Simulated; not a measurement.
# Two states of Eu2Sb2Au

```
CELL_PARAMETERS angstrom
2.41519 4.15053 -0.00515
-2.38360 4.13229 -0.00081
-0.00789 -0.00625 8.58656
ATOMIC_POSITIONS crystal
Sb 0.34193 0.30474 0.24408
Sb 0.67971 0.64379 0.79800
Au 0.33064 0.30268 0.76712
Eu 0.95349 0.04106 0.96663
Eu 0.05326 0.96616 0.49983
```

The numbers come from plane-wave PAW DFT: PBE, with U_eff = 2.44 eV on Eu f (atomic projectors), 420 eV, 4×4×2 Γ-centred k points, fermi-dirac occupations (width 0.1 eV). Nothing was relaxed.

State A: Eu4 up, Eu5 down (collinear spin). State B: Eu4 up, Eu5 up (collinear spin).

Q: Which state is lower, and how do they differ?

A: State A is lower by 1.1 meV an atom at zero smearing. So small a gap isn't resolved on this mesh where a state is a metal.

```json
{"state": "A", "free energy (meV/atom)": "0.0", "largest moment in a small sphere (μB)": "6.92", "net moment (μB/cell)": "0.10", "gap on mesh (eV)": "metal", "pressure (GPa)": "-0.6", "largest force (eV/Å)": "2.60"}
{"state": "B", "free energy (meV/atom)": "1.1", "largest moment in a small sphere (μB)": "6.91", "net moment (μB/cell)": "13.85", "gap on mesh (eV)": "metal", "pressure (GPa)": "-0.6", "largest force (eV/Å)": "2.59"}
```

Origin: a cell with a point defect, so it need not be a known compound. Caveats: the k mesh is coarse if the cell is a metal; atoms or cell far from equilibrium.

Timing: of two timed runs behind this (inputs of 5 atoms), the shorter needed 2.8 min of wall time and the longer 3.8 min, on one thread (processor not recorded). The program was a development build.
